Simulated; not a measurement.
**Piezoelectric tensor of LiBr**

These are results of an electronic-structure code, DFT PBE, scalar-relativistic, plane waves, PAW, not measurements. Plane waves to 420 eV; Γ-centred k mesh 6×6×4; fixed occupations. No spin polarisation.

Relaxed structure:
```yaml
crystal:
  lattice:
    - [6.74186, 0.00000, 0.00000]
    - [-3.37093, 5.83862, 0.00000]
    - [0.00000, 0.00000, 7.94886]
  atoms:
    - { symbol: Li, position: [0.09026, 0.73149, 0.63671] }
    - { symbol: Li, position: [0.26851, 0.35878, 0.30337] }
    - { symbol: Li, position: [0.64122, 0.90974, 0.97004] }
    - { symbol: Li, position: [0.90974, 0.64122, 0.02996] }
    - { symbol: Li, position: [0.35878, 0.26851, 0.69663] }
    - { symbol: Li, position: [0.73149, 0.09026, 0.36329] }
    - { symbol: Br, position: [0.95398, 0.29963, 0.09197] }
    - { symbol: Br, position: [0.70037, 0.65435, 0.75863] }
    - { symbol: Br, position: [0.34565, 0.04602, 0.42530] }
    - { symbol: Br, position: [0.04602, 0.34565, 0.57470] }
    - { symbol: Br, position: [0.65435, 0.70037, 0.24137] }
    - { symbol: Br, position: [0.29963, 0.95398, 0.90803] }
```

The structure comes from a generated guess, relaxed at this level; another structure or a mixture of phases may lie lower.

Q: Give the relaxed-ion proper piezoelectric stress tensor e_iJ (C/m², Voigt columns xx yy zz yz xz xy).

A:
```
x   -0.072  0.072  0.000 -0.020  0.000  0.000
y    0.000  0.000  0.000  0.000  0.020  0.072
z    0.000  0.000  0.000  0.000  0.000  0.000
```
Signs follow the orientation of the cell as given.

Q: With the elastic constants (GPa, Voigt order)
C11 = 26.0, C12 = 13.2, C13 = 7.3, C14 = 1.8, C22 = 26.0, C23 = 7.3, C24 = -1.8, C33 = 21.0, C44 = 5.9, C55 = 5.9, C56 = 1.8, C66 = 6.4 GPa; the others vanish.
find the strain coefficients d = e·C⁻¹ (pC/N).

A:
```
x   -5.7  5.7  0.0  0.1  0.0  0.0
y    0.0  0.0  0.0  0.0 -0.1 11.4
z    0.0  0.0  0.0  0.0  0.0  0.0
```

Time and hardware: the PBE elastic-constant run behind this (12 atoms in its input) took 18 min on one thread of Intel Xeon Platinum 8488C (Sapphire Rapids), with a peak memory of 1 GiB. Launch command: `dft run input.yaml --threads 1 --pin off --max-ram 2560MiB --backend cpu --events-out ev --progress --plain --runs-dir out`. The host was shared with other jobs. The program was a development build.
